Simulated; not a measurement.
# Ta2B2O: competing structures

Method: DFT PBE, scalar-relativistic, plane waves, PAW. All cells share a 420 eV cutoff and Γ-centred k meshes spaced at most about 0.3 Å⁻¹ (about 0.25 or finer for metals, 2π included). No spin polarisation.

The zero of energy is the elements' standard structures at the same level (O₂ as a molecule); no fitted shifts are applied.

These are static total energies at zero pressure. The comparison covers the computed candidates alone. Spin–orbit coupling, which can matter for Ta, is left out.

Invented guesses were relaxed alike, and ends that match in structure were merged. ΔE counts from the first row. Coordination counts B or Ta atoms around O (for each partner element, those within 1.25 times its shortest distance or 1.15 times the sum of covalent radii, where it is the nearest in units of that sum or under 1.3; a plus sign parts groups by distance over the sum of covalent radii). The ends were matched against large subsets of the Crystallography Open Database and the Materials Project, so a missing match doesn't prove that a structure is unreported.

```csv
#,reached from,type and space group,atoms,Å³/atom,coordination,ΔE (meV/atom),gap on mesh (eV),in databases
1,"a relaxed cell, shaken at random and relaxed again",P2/m (No. 10),10,10.8,O 4,0,0.00,no match
2,"a relaxed cell, shaken at random and relaxed again",P-1 (No. 2),10,10.3,O 5,53,0.00,no match
3,Nb2CS2 type (R-3m),R-3m (No. 166),5,10.3,O 6,114,0.00,no match
4,Li2CeP2 type (P-3m1),P-3m1 (No. 164),5,10.7,O 6,182,0.00,no match
5,random cell,P3m1 (No. 156),5,13.1,O 4,368,0.00,no match
6,CdN2Cl2 type (Cmmm),Cmmm (No. 65),5,11.6,O 4,711,0.00,no match
7,YbCr2Si2 type (I4/mmm),I4/mmm (No. 139),5,10.8,O 8,764,0.00,no match
8,random cell,P-6m2 (No. 187),5,13.6,O 3,867,0.00,no match
9,random cell,P4/mmm (No. 123),5,11.7,O 8,1170,0.00,no match
10,Cs2PtC2 type (P-3m1),P-3m1 (No. 164),5,13.3,O 2+6,1400,0.00,no match
11,random cell,I4/mmm (No. 139),5,15.2,O 4,1641,0.00,no match
```

The lowest: Space group P2/m (No. 10), monoclinic, a = 5.404 Å, b = 3.080 Å, c = 6.698 Å, β = 103.6°. Around Ta on its first site lie 2 O at 2.12 Å, 6 B at 2.39–2.42 Å and 7 Ta at 3.08–3.18 Å; Ta on its second site has 2 O at 2.13–2.20 Å, 6 B at 2.41–2.43 Å and 7 Ta at 3.08–3.25 Å; B on its first site is surrounded by 3 B at 1.78–1.81 Å and 6 Ta at 2.39–2.43 Å; B on its second site has 3 B at 1.78–1.80 Å and 6 Ta at 2.39–2.42 Å; O has 4 Ta at 2.12–2.20 Å and 1 O at 2.36 Å. Its energy over the elements is −1.06 eV/atom. It lies below the elements, which doesn't yet make it stable against other compounds or structures. An observed structure of this formula, if there is one, may be missing.

```cif
data_structure
_symmetry_space_group_name_H-M 'P 1'
_symmetry_Int_Tables_number 1
_cell_length_a 5.4037
_cell_length_b 3.0804
_cell_length_c 6.6979
_cell_angle_alpha 90.000
_cell_angle_beta 103.571
_cell_angle_gamma 90.000
_cell_volume 108.38
loop_
_atom_site_label
_atom_site_type_symbol
_atom_site_fract_x
_atom_site_fract_y
_atom_site_fract_z
_atom_site_occupancy
Ta1 Ta 0.93267 0.50000 0.25561 1
Ta2 Ta 0.42424 0.00000 0.25005 1
Ta3 Ta 0.06733 0.50000 0.74438 1
Ta4 Ta 0.57576 0.00000 0.74995 1
B1 B 0.83184 0.00000 0.49834 1
B2 B 0.33369 0.50000 0.49980 1
B3 B 0.16816 0.00000 0.50166 1
B4 B 0.66631 0.50000 0.50020 1
O1 O 0.72055 0.00000 0.07378 1
O2 O 0.27945 0.00000 0.92622 1
```

The second: Space group P-1 (No. 2), triclinic, a = 3.031 Å, b = 5.576 Å, c = 6.481 Å, α = 105.0°, β = 102.3°, γ = 90.5°. Ta on its first site has 2 O at 2.19–2.22 Å, 6 B at 2.38–2.45 Å, 7 Ta at 3.03–3.26 Å and 1 O at 3.15 Å; Ta on its second site has 2 O at 2.19–2.25 Å, 6 B at 2.38–2.46 Å, 1 O at 2.39 Å and 7 Ta at 3.03–3.26 Å; B on its first site is surrounded by 3 B at 1.76–1.83 Å and 6 Ta at 2.38–2.46 Å; O has 4 Ta at 2.19–2.25 Å, 1 Ta at 2.39 Å and 2 O at 2.42–2.49 Å; 1 more site not described. Counting B or Ta atoms around O, the first has O 4 and the second has O 5. The first and the second both hold B–B nets. Cells relaxed within their symmetry can be saddle points.

```xyz
10
Lattice="3.0313 0.0000 0.0000 -0.0452 5.5761 0.0000 -1.3800 -1.6923 6.1020" Properties=species:S:1:pos:R:3 pbc="T T T"
Ta    0.0975    3.9464    4.4981
Ta    1.6376    1.0492    4.5375
Ta    1.5087   -0.0626    1.6038
Ta   -0.0314    2.8346    1.5645
B     1.6136    2.9715    6.0659
B     1.5032    1.8100    0.0166
B    -0.0074    0.9123    0.0361
B     0.1030    2.0738    6.0854
O     1.5888    2.8674    3.3166
O     0.0174    1.0164    2.7854
```

Some candidate types were left out of the draw beforehand, so a known form may be missing.
